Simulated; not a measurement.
## Zr started on a Zn site and Zr started on a Zn site, 5.63 Å apart on the ideal sites in zincblende ZnSe, 64 atoms, charge 0

These are results of an electronic-structure code, DFT, PBEsol, PAW, plane waves, not measurements.

Command:

```sh
dft run in.yaml --threads 8 --pin off --max-ram 118750MiB --runs-dir r --events-out ev --progress --plain --backend cuda --devices 0, --max-vram 170GiB
```

The input less its lattice and atoms:

```yaml
crystal:
  symmetry: { detect: false }
kpoints:
  mp_grid: { grid: [1, 1, 1], shift: [0.25, 0.25, 0.25] }
hamiltonian:
  xc: pbesol
scf:
  occupations: { method: fermi_dirac, width: 0.01 }
relax:
  f_tol: 0.03
  max_steps: 80
  escape_saddle: false
  adjacent_minimum: "off"
output:
  forces: true
  eigenvalues: true
  populations: true
```

Start:

```
Zn Zr Se
1.0
    11.26675    0.00000    0.00000
     0.00000   11.26675    0.00000
     0.00000    0.00000   11.26675
Zn Zr Se
30 2 32
Direct
  0.99889 0.00207 0.00113
  0.00119 0.00298 0.50187
  0.00124 0.49901 0.99884
  0.50233 0.99984 0.99998
  0.49742 0.00185 0.50090
  0.50278 0.49788 0.99932
  0.24923 0.24793 0.00062
  0.25149 0.24884 0.49716
  0.25055 0.75024 0.99586
  0.25161 0.74946 0.50194
  0.75039 0.24726 0.00030
  0.74698 0.25281 0.50350
  0.74900 0.75075 0.99976
  0.75067 0.74637 0.49897
  0.24954 0.00159 0.25025
  0.25049 0.99875 0.75108
  0.24737 0.49897 0.24875
  0.24989 0.50054 0.75178
  0.75000 0.00030 0.24599
  0.75124 0.99982 0.74769
  0.75184 0.49990 0.24894
  0.74971 0.50022 0.75135
  0.00017 0.25395 0.25146
  0.00099 0.24840 0.74915
  0.00180 0.75299 0.25129
  0.00072 0.74938 0.75064
  0.50201 0.24760 0.24985
  0.49816 0.24970 0.75003
  0.49682 0.75091 0.24896
  0.50117 0.75085 0.74895
  0.00006 0.50335 0.49691
  0.50101 0.49879 0.49794
  0.12552 0.12226 0.12567
  0.12575 0.12497 0.62625
  0.12583 0.62693 0.12355
  0.12674 0.62458 0.62410
  0.62562 0.12610 0.12431
  0.62423 0.12487 0.62455
  0.62720 0.62434 0.12624
  0.62278 0.62470 0.62216
  0.37346 0.37652 0.12617
  0.37190 0.37633 0.62483
  0.37453 0.87442 0.12532
  0.37593 0.87452 0.62281
  0.87525 0.37302 0.12721
  0.87256 0.37522 0.62345
  0.87029 0.87455 0.12408
  0.87541 0.87507 0.62594
  0.37305 0.12589 0.37367
  0.37582 0.12709 0.87316
  0.37562 0.62729 0.37451
  0.37577 0.62718 0.87430
  0.87583 0.12716 0.37164
  0.87323 0.12585 0.87521
  0.87467 0.62457 0.37549
  0.87386 0.62391 0.87877
  0.12352 0.37372 0.37550
  0.12342 0.37567 0.87232
  0.12321 0.87437 0.37326
  0.12743 0.87582 0.87641
  0.62693 0.37384 0.37428
  0.62337 0.37432 0.87691
  0.62602 0.87444 0.37569
  0.62656 0.87672 0.87496
```

Steps:

```
 step  energy less the first (eV)  largest force component (eV/Å)
start                       0.000                           1.337
    1                      -1.049                           0.266
    2                      -1.143                           0.033
    3                      -1.145                           0.017
```

A structure on the way, about -1.05 eV from the start:

```xyz
64
Lattice="11.2667 0.0000 0.0000 0.0000 11.2667 0.0000 0.0000 0.0000 11.2667" Properties=species:S:1:pos:R:3 pbc="T T T"
Zn   11.2558    0.0238    0.0109
Zn    0.0006    0.0208    5.6461
Zn    0.0047    5.6383   11.2576
Zn    5.6467   11.2599   11.2640
Zn    5.6228    0.0093    5.6420
Zn    5.6551    5.6144   11.2619
Zn    2.8175    2.7911    0.0083
Zn    2.8275    2.7173    5.6113
Zn    2.8179    8.4657   11.2439
Zn    2.8368    8.5385    5.6425
Zn    8.4560    2.7867   11.2611
Zn    8.4243    2.7414    5.6506
Zn    8.4457    8.4719    0.0012
Zn    8.4504    8.5257    5.6003
Zn    2.8108    0.0111    2.7992
Zn    2.8082   11.2622    8.4840
Zn    2.7947    5.6214    2.7089
Zn    2.8265    5.6208    8.5574
Zn    8.4629   11.2663    2.7822
Zn    8.4608   11.2630    8.4486
Zn    8.4502    5.6385    2.7027
Zn    8.4649    5.6173    8.5454
Zn   11.2490    2.7904    2.7813
Zn    0.0134    2.7705    8.4810
Zn    0.0222    8.5241    2.7852
Zn   11.2620    8.5054    8.5001
Zn    5.6399    2.7499    2.7569
Zn    5.6140    2.7664    8.4939
Zn    5.6051    8.5085    2.7680
Zn    5.6308    8.5029    8.4922
Zr    0.0115    5.6456    5.6436
Zr    5.6444    5.6394    5.6234
Se    1.4196    1.3875    1.3906
Se    1.3971    1.3794    7.0684
Se    1.3878    7.0785    1.3748
Se    1.5202    7.1424    7.1452
Se    7.0613    1.3855    1.3787
Se    7.0180    1.3797    7.0688
Se    7.0177    7.0729    1.3815
Se    7.1373    7.1347    7.1286
Se    4.2358    4.2140    1.3797
Se    4.1277    4.1430    7.1127
Se    4.2123    9.8835    1.3826
Se    4.2359    9.8968    7.0647
Se    9.8778    4.2038    1.3755
Se    9.7673    4.1350    7.1034
Se    9.8404    9.8736    1.3827
Se    9.8673    9.8795    7.0615
Se    4.2372    1.3761    4.1985
Se    4.2178    1.3916    9.8771
Se    4.1358    7.1283    4.1277
Se    4.2470    7.0713    9.8860
Se    9.8693    1.3856    4.2069
Se    9.8475    1.4001    9.8662
Se    9.7771    7.1202    4.1280
Se    9.8656    7.0691    9.8915
Se    1.4833    4.1240    4.1291
Se    1.3814    4.2060    9.8849
Se    1.3876    9.8903    4.2096
Se    1.4161    9.8821    9.8910
Se    7.1335    4.1206    4.1174
Se    7.0147    4.1977    9.8858
Se    7.0199    9.9024    4.1982
Se    7.0571    9.8790    9.8686
```

End:

```
Zn Zr Se
1.0
    11.26675    0.00000    0.00000
     0.00000   11.26675    0.00000
     0.00000    0.00000   11.26675
Zn Zr Se
30 2 32
Cartesian
  11.2588 0.0104 0.0060
  0.0034 0.0057 5.6356
  0.0046 5.6407 11.2658
  5.6266 0.0089 0.0045
  5.6397 0.0034 5.6363
  5.6403 5.6395 11.2661
  2.8139 2.8186 11.2662
  2.7997 2.7244 5.6283
  2.8126 8.4613 11.2623
  2.8315 8.5372 5.5948
  8.4475 2.8176 11.2638
  8.4305 2.7282 5.6311
  8.4449 8.4618 11.2651
  8.4638 8.5356 5.5908
  2.8130 0.0027 2.8137
  2.8112 0.0005 8.4591
  2.7970 5.6332 2.7188
  2.8323 5.5965 8.5337
  8.4479 0.0018 2.8145
  8.4461 0.0009 8.4569
  8.4317 5.6342 2.7207
  8.4657 5.5968 8.5335
  11.2521 2.7714 2.7669
  11.2472 2.7868 8.4678
  11.2478 8.4741 2.7841
  11.2498 8.5008 8.4947
  5.6217 2.7697 2.7657
  5.6100 2.7863 8.4680
  5.6097 8.4734 2.7824
  5.6185 8.4994 8.4952
  0.0767 5.6623 5.6564
  5.7066 5.6629 5.6564
  1.4222 1.3941 1.3900
  1.3851 1.3874 7.0662
  1.3842 7.0712 1.3826
  1.5342 7.1529 7.1499
  7.0569 1.3928 1.3885
  7.0175 1.3885 7.0666
  7.0173 7.0709 1.3843
  7.1677 7.1522 7.1482
  4.2425 4.2212 1.3798
  4.1655 4.1693 7.0657
  4.2119 9.8768 1.3910
  4.2335 9.8794 7.0519
  9.8741 4.2215 1.3787
  9.8012 4.1704 7.0670
  9.8469 9.8757 1.3926
  9.8653 9.8790 7.0500
  4.2428 1.3833 4.2163
  4.2122 1.3962 9.8723
  4.1630 7.0716 4.1637
  4.2338 7.0553 9.8748
  9.8732 1.3854 4.2173
  9.8467 1.3958 9.8707
  9.7997 7.0708 4.1637
  9.8657 7.0563 9.8753
  1.4840 4.1409 4.1365
  1.3757 4.2063 9.8743
  1.3758 9.8794 4.2032
  1.4060 9.8797 9.8755
  7.1155 4.1424 4.1373
  7.0089 4.2053 9.8732
  7.0081 9.8776 4.2012
  7.0414 9.8797 9.8750
```

Self-consistency was reached.

Time: 6.4 s of wall time on one NVIDIA GB200 with 8 processor threads, on a host shared with other runs; peak host memory 2.1 GiB.

(1) How much energy did the relaxation gain, and which atom moved most?

The run had no spin, and a state with a moment may lie lower. The one k point has no symmetry partners, which can distort the end along one axis.

Results:

(1) 1.14 eV in 3 steps, from a start with small random displacements; atom 40 (Se) moved 0.23 Å, the median atom 0.05 Å (drift of the whole cell removed).
